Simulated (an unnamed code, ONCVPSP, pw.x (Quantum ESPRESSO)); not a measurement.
**From atom to crystal: ONCV potential for Ta**

Ta, optimised norm-conserving Vanderbilt (ONCV), made with ONCVPSP 4.0.1.1 (patched build) (PBE, scalar-relativistic). Core [Kr] 4d10 4f14, reference 5s2 5p6 5d3 6s1 6p1. Waves: 5s+6s: rc 1.90 bohr, ncon 4, nbas 7, qcut 8.4 1/bohr, 3 projectors, debl 2.1 Ha; 5p+6p: rc 2.50 bohr, ncon 3, nbas 6, qcut 5.1 1/bohr, 2 projectors; 5d: rc 2.70 bohr, ncon 3, nbas 7, qcut 4.7 1/bohr, 1 projector. Local part: polynomial inside 1.25 bohr (lpopt 5, dvloc0 4 Ha). Core correction: Teter function, fcfact 5.75, rcfact 1.7.

Atomic tests: cutoffs needed: 21 Ha and 25 Ha (the cutoffs (Ha) at which the residual kinetic energy of the hardest occupied pseudo-wave falls to 1 and 0.1 mHa per electron); ghost test: no bound ghost flagged; GHOST(+) flagged for p at 23.5 eV, s at 407.0 eV; configuration tests: 1 of 4 tests not solved or not reliable.

Crystal test: sc Ta in pw.x 7.5, no spin, 12³ k-points, Fermi–Dirac smearing 0.01 Ry, cutoffs 60/240 Ry. The reference is all-electron LAPW (unnamed code) with the same functional, mesh and smearing; V0 and B0 come from Birch–Murnaghan fits to the pressures at five volumes. Errors are pseudo minus all-electron; Δ is the rms difference of the E(V) curves that follow from these fits, minima aligned, over ±6 % about the mean V0. Mesh and smearing are coarse, so the numbers serve the comparison and aren't converged zero-temperature values; the lattice is a test structure that the element need not adopt.

```
V (Å³/atom)  P all-electron (GPa)  P pseudo (GPa)
     19.357                 10.29           10.29
     19.867                  5.78            5.91
     20.376                  1.79            2.03
     20.885                 -1.75           -1.43
     21.395                 -4.87           -4.50
```

All-electron: a0 = 2.742 Å (V0 = 20.63 Å³/atom), B0 = 143.1 GPa.

Pseudopotential: mean pressure error (GPa): +0.21; a0 (Å): 2.744; a0 error (%): +0.07; B0 error (%): -3.0; Δ (meV/atom): 1.3. The largest radius (2.70 bohr) exceeds half the bond length (2.58 bohr), so the spheres overlap, which is one possible source of error among others. The generator flags a localised state at positive energy (p at 24 eV). Atomic configuration tests: 1 of 4 tests not solved or not reliable.

Problem. At the middle volume, how do free energy and pressure move when the wave cutoff is lowered (ecutrho kept at four times it)?

Solution.

```csv
cutoff (Ry),shift of F (meV/atom),shift of P (GPa)
27,+1521.1,-39.20
36,+244.3,-10.08
48,+12.8,-0.83
```

Input at the middle volume:

```
&control
  calculation='scf', prefix='x', pseudo_dir='./', outdir='./tmp', tstress=.true., disk_io='low'
/
&system
  ibrav=0, nat=1, ntyp=1, ecutwfc=60, ecutrho=240, nbnd=14,
  occupations='smearing', smearing='fd', degauss=0.01
/
&electrons
  conv_thr=1e-09, mixing_beta=0.4, electron_maxstep=70
/
ATOMIC_SPECIES
Ta 1.0 Ta.UPF
CELL_PARAMETERS angstrom
  2.73132247 0.00000000 0.00000000
  0.00000000 2.73132247 0.00000000
  0.00000000 0.00000000 2.73132247
ATOMIC_POSITIONS crystal
Ta 0.0000 0.0000 0.0000
K_POINTS automatic
12 12 12 0 0 0
```

```bash
pw.x < Ta.scf.in > Ta.scf.out
```

Lines of the output:

```
Message from routine setup:
     using ibrav=0 with symmetry is DISCOURAGED, use correct ibrav instead
     lattice parameter (alat)  =       5.1615  a.u.
     unit-cell volume          =     137.5041 (a.u.)^3
     number of electrons       =        13.00
     number of Kohn-Sham states=           14
     kinetic-energy cutoff     =      60.0000  Ry
     charge density cutoff     =     240.0000  Ry
     scf convergence threshold =      1.0E-09
     Exchange-correlation= PBE
     number of k points=    84  Fermi-Dirac smearing, width (Ry)=  0.0100
     iteration #  1     ecut=    60.00 Ry     beta= 0.40
     total energy              =    -145.26418197 Ry
     estimated scf accuracy    <       0.02963143 Ry
     iteration #  2     ecut=    60.00 Ry     beta= 0.40
     total energy              =    -145.26423677 Ry
     estimated scf accuracy    <       0.00587874 Ry
     iteration #  3     ecut=    60.00 Ry     beta= 0.40
     total energy              =    -145.26476309 Ry
     estimated scf accuracy    <       0.00046498 Ry
     iteration #  4     ecut=    60.00 Ry     beta= 0.40
     total energy              =    -145.26478981 Ry
     estimated scf accuracy    <       0.00000361 Ry
     iteration #  5     ecut=    60.00 Ry     beta= 0.40
     total energy              =    -145.26479359 Ry
     estimated scf accuracy    <       0.00000053 Ry
     iteration #  6     ecut=    60.00 Ry     beta= 0.40
     total energy              =    -145.26479373 Ry
     estimated scf accuracy    <       0.00000008 Ry
     iteration #  7     ecut=    60.00 Ry     beta= 0.40
     total energy              =    -145.26479372 Ry
     estimated scf accuracy    <       0.00000002 Ry
     iteration #  8     ecut=    60.00 Ry     beta= 0.40
     total energy              =    -145.26479373 Ry
     estimated scf accuracy    <          5.1E-09 Ry
     iteration #  9     ecut=    60.00 Ry     beta= 0.40
     the Fermi energy is    16.2119 ev
!    total energy              =    -145.26479373 Ry
     estimated scf accuracy    <          1.1E-10 Ry
     smearing contrib. (-TS)   =      -0.00378638 Ry
     The total energy is F=E-TS. E is the sum of the following terms:
     one-electron contribution =     -21.53553418 Ry
     hartree contribution      =      17.10863218 Ry
     xc contribution           =     -47.93324579 Ry
     ewald contribution        =     -92.90085957 Ry
     convergence has been achieved in   9 iterations
          total   stress  (Ry/bohr**3)                   (kbar)     P=       20.26
```

The run at the middle volume (84 k-points, 9 iterations) took about 20 s on one core of a shared host (Neoverse-N1, 64 threads, 124 GiB, load 57).
